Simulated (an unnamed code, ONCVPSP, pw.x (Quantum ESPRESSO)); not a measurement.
From atom to crystal: ONCV potential for tantalum (Ta)

Ta (Z = 73), optimised norm-conserving Vanderbilt (ONCV), made with ONCVPSP 4.0.1.1 (patched build) (PBEsol, scalar-relativistic). Core [Kr] 4d10 4f14, reference 5s2 5p6 5d3 6s2. Waves: 5s+6s: rc 2.00 bohr, ncon 4, nbas 7, qcut 4.8 1/bohr, 2 projectors; 5p: rc 2.00 bohr, ncon 4, nbas 7, qcut 6.2 1/bohr, 2 projectors, debl 0.9 Ha; 5d: rc 2.35 bohr, ncon 5, nbas 10, qcut 7.7 1/bohr, 2 projectors, debl 0.8 Ha. Local part: polynomial inside 1.30 bohr (lpopt 5, dvloc0 4 Ha). Core correction: Teter function, fcfact 4.75, rcfact 1.75.

In the p channel the program set the typed energies aside and used -1.449, 0.250 Ha.

Crystal test: fcc Ta in pw.x 7.5, no spin, 14³ k-points, Fermi–Dirac smearing 0.01 Ry, cutoffs 50/200 Ry. The lattice is a test structure that the element need not adopt, and mesh and smearing are coarse.

pw.x input:

```
&control
  calculation='scf', prefix='x', pseudo_dir='./', outdir='./tmp', tstress=.true., disk_io='none'
/
&system
  ibrav=0, nat=1, ntyp=1, ecutwfc=50, ecutrho=200, nbnd=14,
  occupations='smearing', smearing='fd', degauss=0.01
/
&electrons
  conv_thr=1e-09, mixing_beta=0.4, electron_maxstep=70
/
ATOMIC_SPECIES
Ta 1.0 Ta.UPF
CELL_PARAMETERS angstrom
  0.00000000 2.09085212 2.09085212
  2.09085212 0.00000000 2.09085212
  2.09085212 2.09085212 0.00000000
ATOMIC_POSITIONS crystal
Ta 0.0000 0.0000 0.0000
K_POINTS automatic
14 14 14 0 0 0
```

```bash
pw.x < Ta.scf.in > Ta.scf.out
```

Question: How does the run end?

Answer: It converges; the pressure is -3.64 GPa against -0.64 GPa from all-electron LAPW. This is a poor potential for the solid. The log shows:

```
     number of electrons       =        13.00
     number of Kohn-Sham states=           14
     kinetic-energy cutoff     =      50.0000  Ry
     charge density cutoff     =     200.0000  Ry
     scf convergence threshold =      1.0E-09
     Exchange-correlation= PBESOL
     number of k points=   104  Fermi-Dirac smearing, width (Ry)=  0.0100
     iteration #  1     ecut=    50.00 Ry     beta= 0.40
     total energy              =    -142.20755988 Ry
     estimated scf accuracy    <       0.03039842 Ry
     iteration #  2     ecut=    50.00 Ry     beta= 0.40
     total energy              =    -142.20719807 Ry
     estimated scf accuracy    <       0.00507127 Ry
     iteration #  3     ecut=    50.00 Ry     beta= 0.40
     total energy              =    -142.20777399 Ry
     estimated scf accuracy    <       0.00022833 Ry
     iteration #  4     ecut=    50.00 Ry     beta= 0.40
     total energy              =    -142.20778991 Ry
     estimated scf accuracy    <       0.00000354 Ry
     iteration #  5     ecut=    50.00 Ry     beta= 0.40
     total energy              =    -142.20779092 Ry
     estimated scf accuracy    <       0.00000034 Ry
     iteration #  6     ecut=    50.00 Ry     beta= 0.40
     total energy              =    -142.20779096 Ry
     estimated scf accuracy    <          4.9E-09 Ry
     iteration #  7     ecut=    50.00 Ry     beta= 0.40
     the Fermi energy is    18.1489 ev
!    total energy              =    -142.20779096 Ry
     estimated scf accuracy    <          3.2E-10 Ry
     smearing contrib. (-TS)   =      -0.00553990 Ry
     The total energy is F=E-TS. E is the sum of the following terms:
     one-electron contribution =     -16.95980551 Ry
     hartree contribution      =      15.64702202 Ry
     xc contribution           =     -42.83648691 Ry
     ewald contribution        =     -98.05298065 Ry
     convergence has been achieved in   7 iterations
          total   stress  (Ry/bohr**3)                   (kbar)     P=      -36.42
     Message from routine punch:
     Nothing written, as per user request (disk_io='none')
```

Time and hardware: one of the runs behind this, made with ONCVPSP, took 7.3 s of wall time on one thread of Arm Neoverse N1. Launch command: `oncvpsp.x < Ta.dat > Ta.out`. The host was shared with other jobs, which can slow a run.
